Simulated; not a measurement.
A plane-wave DFT run (scalar-relativistic PAW potentials unless the input names others): input and command.

```yaml
crystal:
  lattice:
    - [5.2724948042, 0.0, 0.0]
    - [0.0, 5.2724948042, 0.0]
    - [0.0, 0.0, 5.2724948042]
  atoms:
    - { symbol: Zr, position: [0.0, 0.5, 0.25] }
    - { symbol: Zr, position: [0.0, 0.5, 0.75] }
    - { symbol: Zr, position: [0.25, 0.0, 0.5] }
    - { symbol: Zr, position: [0.75, 0.0, 0.5] }
    - { symbol: Zr, position: [0.5, 0.75, 0.0] }
    - { symbol: Zr, position: [0.5, 0.25, 0.0] }
    - { symbol: O, position: [0.0, 0.0, 0.0] }
    - { symbol: O, position: [0.5, 0.5, 0.5] }
basis:
  ecutwfc: 420
kpoints:
  mp_grid: { grid: [8, 8, 8] }
hamiltonian:
  xc: pbe
scf:
  occupations: { method: fixed }
  max_iter: 100
output:
  forces: true
  eigenvalues: true
  stress: true
relax:
  adjacent_minimum: "off"
  f_tol: 0.01
  max_steps: 80
  cell: { stress_tol: 0.05 }
```

```bash
dft run input.yaml --threads 1 --pin off --max-ram 2560MiB --backend cpu --events-out ev --progress --plain --runs-dir out
```

Abridged log:
```
Basis set: ecut = 420 eV, 2897 PW (Γ), exchange–correlation on 72×72×72 points (8 copies of the dense FFT grid, shifted against one another)
Bands: 51, of which v1, the nominal top of the filled ones, is band 42 counted from 1 (41 counted from 0)
Symmetry: 48 space group operations
k-points: 35 of 512
SCF iter   1: F=—  HF=-26232.493766 eV  |F-HF|=—  |Δ(HF+E_count)|=         —  Δρ=7.99e-3  dr2=1.65e-1  ethr=1.77e-3  ⟨swp⟩=3.7  Hψ=5956  notcnv=0  defer=185
SCF iter   2: F=—  HF=-26232.476548 eV  |F-HF|=—  |Δ(HF+E_count)|=   1.72e-2  Δρ=6.47e-3  dr2=4.51e-2  ethr=1.96e-4  ⟨swp⟩=2.0  Hψ=2618  notcnv=0  defer=229
SCF iter   3: F=—  HF=-26232.473126 eV  |F-HF|=—  |Δ(HF+E_count)|=   3.42e-3  Δρ=3.42e-3  dr2=2.87e-2  ethr=5.36e-5  ⟨swp⟩=2.0  Hψ=2354  notcnv=0  defer=225
SCF iter   4: F=—  HF=-26232.469553 eV  |F-HF|=—  |Δ(HF+E_count)|=   3.57e-3  Δρ=7.81e-4  dr2=8.98e-4  ethr=3.42e-5  ⟨swp⟩=2.0  Hψ=2289  notcnv=0  defer=239
SCF iter   5: F=—  HF=-26232.469563 eV  |F-HF|=—  |Δ(HF+E_count)|=   9.82e-6  Δρ=2.85e-4  dr2=7.87e-5  ethr=1.07e-6  ⟨swp⟩=2.0  Hψ=2221  notcnv=0  defer=179
SCF iter   6: F=—  HF=-26232.469594 eV  |F-HF|=—  |Δ(HF+E_count)|=   3.11e-5  Δρ=4.03e-5  dr2=2.43e-6  ethr=9.37e-8  ⟨swp⟩=2.5  Hψ=2721  notcnv=0  defer=107
SCF iter   7: F=—  HF=-26232.469594 eV  |F-HF|=—  |Δ(HF+E_count)|=   5.51e-9  Δρ=1.19e-5  dr2=2.05e-7  ethr=2.90e-9  ⟨swp⟩=2.3  Hψ=2902  notcnv=0  defer=107
SCF iter   8: F=-26232.469594 eV  HF=-26232.469594 eV  |F-HF|=6.36e-9  |Δ(HF+E_count)|=   3.42e-8  Δρ=3.98e-6  dr2=2.06e-8  ethr=1.19e-10  ⟨swp⟩=11.2  Hψ=6921  notcnv=0
SCF 1 converged in 8 iterations: F = -26232.469594 eV  dr2 = 2.06e-8
relax step   1: F+E_penalty+E_count = -26232.46959384 eV  Δ(F+E_penalty+E_count) = +0.000e0 eV  max|allowed force component| = 1.120e-17 eV/Å  Δτ_max = 0.0000 Å  P = +2.037 GPa  Ω = 146.571 Å³  (8 SCF iters, dr2 threshold 1.00e-7 eV, accepted)
Crystal: 8 atoms, lattice volume = 155.788 Å³
Basis set: ecut = 420 eV, 2969 PW (Γ), exchange–correlation on 72×72×72 points (8 copies of the dense FFT grid, shifted against one another)
Initial density: handed on by an earlier stage of this run
Initial wavefunctions: those handed on with the density
   ...
SCF iter   4: F=—  HF=-26232.485095 eV  |F-HF|=—  |Δ(HF+E_count)|=   1.11e-4  Δρ=1.39e-5  dr2=4.09e-7  ethr=2.27e-8  ⟨swp⟩=2.0  Hψ=2238  notcnv=0  defer=107
SCF iter   5: F=-26232.485095 eV  HF=-26232.485095 eV  |F-HF|=2.14e-9  |Δ(HF+E_count)|=   4.57e-8  Δρ=2.99e-6  dr2=8.95e-9  ethr=7.97e-11  ⟨swp⟩=7.5  Hψ=8263  notcnv=0
SCF 4 converged in 5 iterations: F = -26232.485095 eV  dr2 = 8.95e-9
relax step   4: F+E_penalty+E_count = -26232.48509518 eV  Δ(F+E_penalty+E_count) = -4.421e-4 eV  max|allowed force component| = 3.708e-17 eV/Å  Δτ_max = 0.0000 Å  P = +0.001 GPa  Ω = 149.634 Å³  energy of the carried Pulay correction = -3.685e-3 eV  (5 SCF iters, dr2 threshold 6.70e-8 eV, accepted)
Initial wavefunctions: pseudopotential atomic-orbital guess (no wavefunctions were taken with the density)
SCF iter   1: F=—  HF=-26232.489087 eV  |F-HF|=—  |Δ(HF+E_count)|=         —  Δρ=1.20e-4  dr2=3.41e-6  ethr=8.41e-8  ⟨swp⟩=3.2  Hψ=10943  notcnv=0  defer=236
SCF iter   2: F=—  HF=-26232.489229 eV  |F-HF|=—  |Δ(HF+E_count)|=   1.42e-4  Δρ=6.74e-5  dr2=3.57e-6  ethr=4.06e-9  ⟨swp⟩=2.0  Hψ=2304  notcnv=0  defer=184
SCF iter   3: F=—  HF=-26232.489233 eV  |F-HF|=—  |Δ(HF+E_count)|=   4.00e-6  Δρ=4.04e-5  dr2=2.88e-7  ethr=4.06e-9  ⟨swp⟩=2.0  Hψ=2218  notcnv=0  defer=184
SCF iter   4: F=—  HF=-26232.489236 eV  |F-HF|=—  |Δ(HF+E_count)|=   3.03e-6  Δρ=1.11e-5  dr2=2.65e-8  ethr=3.43e-10  ⟨swp⟩=2.0  Hψ=2174  notcnv=0  defer=185
SCF iter   5: F=—  HF=-26232.489237 eV  |F-HF|=—  |Δ(HF+E_count)|=   2.12e-7  Δρ=1.61e-6  dr2=5.82e-10  ethr=3.16e-11  ⟨swp⟩=2.0  Hψ=2245  notcnv=0  defer=184
SCF iter   6: F=-26232.489237 eV  HF=-26232.489237 eV  |F-HF|=2.55e-11  |Δ(HF+E_count)|=   4.78e-9  Δρ=1.23e-7  dr2=1.26e-11  ethr=1.00e-12  ⟨swp⟩=11.4  Hψ=7591  notcnv=0
SCF 5 converged in 6 iterations: F = -26232.489237 eV  dr2 = 1.26e-11
SCF converged after 6 iterations
Free energy (F): -26232.489237 eV
Harris-Foulkes:  -26232.489237 eV  (|F-HF|=2.55e-11)
Internal energy: -26232.489237 eV  (E = F + TS)
E sigma→0 (E₀):  -26232.489237 eV
Fermi energy:    14.035049 eV
--- Forces (eV/Å), atoms counted from 1 ---
  atom   1  Zr     0.00000000     0.00000000     0.00000000
  atom   2  Zr     0.00000000     0.00000000     0.00000000
  atom   3  Zr     0.00000000     0.00000000     0.00000000
  atom   4  Zr     0.00000000     0.00000000     0.00000000
  atom   5  Zr     0.00000000     0.00000000     0.00000000
  atom   6  Zr     0.00000000     0.00000000     0.00000000
  atom   7  O      0.00000000     0.00000000     0.00000000
  atom   8  O      0.00000000     0.00000000     0.00000000
--- Stress (GPa, compression-positive) ---
        0.046031       0.000000       0.000000
        0.000000       0.046031       0.000000
        0.000000       0.000000       0.046031
  P = ⅓ Tr σ = 0.0460 GPa (0.460 kbar)
--- Relaxed structure (4 steps of the walk, 3 accepted, 1 SCFs on fresh bases) ---
  F+E_penalty+E_count = -26232.48923670 eV   max|allowed force component| = 3.383e-17 eV/Å   (the final SCF, on the basis selected at the relaxed cell)
  cell:  # Å, volume = 149.6340 Å³
    - [5.30896786, 0.0, 0.0]
    - [0.0, 5.30896786, 0.0]
    - [0.0, 0.0, 5.30896786]
  atoms:
    - { symbol: Zr, position: [0.0, 0.5, 0.25] }
    - { symbol: Zr, position: [0.0, 0.5, 0.74999999] }
    - { symbol: Zr, position: [0.25, 0.0, 0.5] }
    - { symbol: Zr, position: [0.74999999, 0.0, 0.5] }
    - { symbol: Zr, position: [0.5, 0.74999999, 0.0] }
    - { symbol: Zr, position: [0.5, 0.25, 0.0] }
    - { symbol: O, position: [0.0, 0.0, 0.0] }
    - { symbol: O, position: [0.5, 0.5, 0.5] }
```

Task: What is wrong with this input?

Result: The fault is fixed occupations on a metal: they fill the same number of bands at every k-point, while the true filling differs from point to point (scf.occupations: {"method": "gaussian", "width": 0.1} → {"method": "fixed"}, the first being the value of the sound run). Setting it back cures it. The log, from which this was withheld above, says: «WARN: a fill by count may have filled part of one level: at k-index 0 the highest filled band, 13.860595 eV, and the lowest empty band, 13.860595 eV, stand 1.776e-15 eV apart, within the solve's uncertainty, 8.944e-6 eV. If they are one level, whatever splits it, however little, can move the result. A smearing (`scf.occupations.method` with a `width`) well over the split that the run's distortions make …» The run converged all the same, with an energy at zero smearing 11.91 meV/atom above the reference's, a relaxed volume of 18.70 Å³/atom, pressure 0.05 GPa, largest force 0.000 eV/Å, no gap on the mesh, so convergence alone doesn't show that an input is right. A reference run from the same start on usual settings converged, and the end of its own relaxation has a relaxed volume of 18.69 Å³/atom, pressure 0.04 GPa, largest force 0.000 eV/Å, no gap on the mesh.

It took 77 s on 1 thread of Arm Neoverse V2, on a shared host, peak memory 0.48 GiB.